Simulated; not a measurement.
YbH2 — ¹⁷³Yb nuclear quadrupole resonance

Cell: a structure deposited in the COD, ions relaxed with PBE at fixed cell.

Space group Pnma (No. 62); a = 5.8750, b = 3.5650, c = 6.7810 Å.

```
site  Wyckoff  site symmetry       x       y       z
  Yb       4c            .m.  0.2418  0.2500  0.1111
  H5       4c            .m.  0.9709  0.2500  0.6777
  H9       4c            .m.  0.3580  0.2500  0.4289
```

One atom of each set is listed.

Computed with an electronic-structure code: DFT, r2SCAN, plane waves and PAW, scalar-relativistic, 500 eV cutoff, Γ-centred 5×8×4 k-points, Fermi–Dirac smearing 0.02 eV.

¹⁷³Yb: I = 5/2, Q = 2800 mb (year-2017 value). Static lattice, zero field.

(1) Predict the zero-field ¹⁷³Yb lines of each site.

Answers

(1) For I = 5/2 and η = 0 the lines are 3|C_Q|/20 and twice that; η pulls their ratio below 2. At large η the states mix, and weaker lines appear at sums of the main ones; lines under 5 % of the strongest are left out.

```tsv
site	atoms	V_zz (10²¹ V/m²)	C_Q (MHz)	η	line frequencies (MHz)
Yb	4	-6.08	-412	0.79	94.3, 112.8, 207.0
```

Without spin–orbit coupling the gradients at and beside Yb can be off by some per cent, at some sites by more. With a gap of 0.4 eV on this mesh, the gradients can still move by some per cent as the k-mesh gets denser.

Hardware: 1 thread of Arm Neoverse V1 (aarch64; 8 cores open to the job, memory cap 2.5 GiB, no GPU), a shared host with a load of 0.4 a core. Wall time 2.1 min, CPU time 2.1 min, peak memory 0.85 GiB.
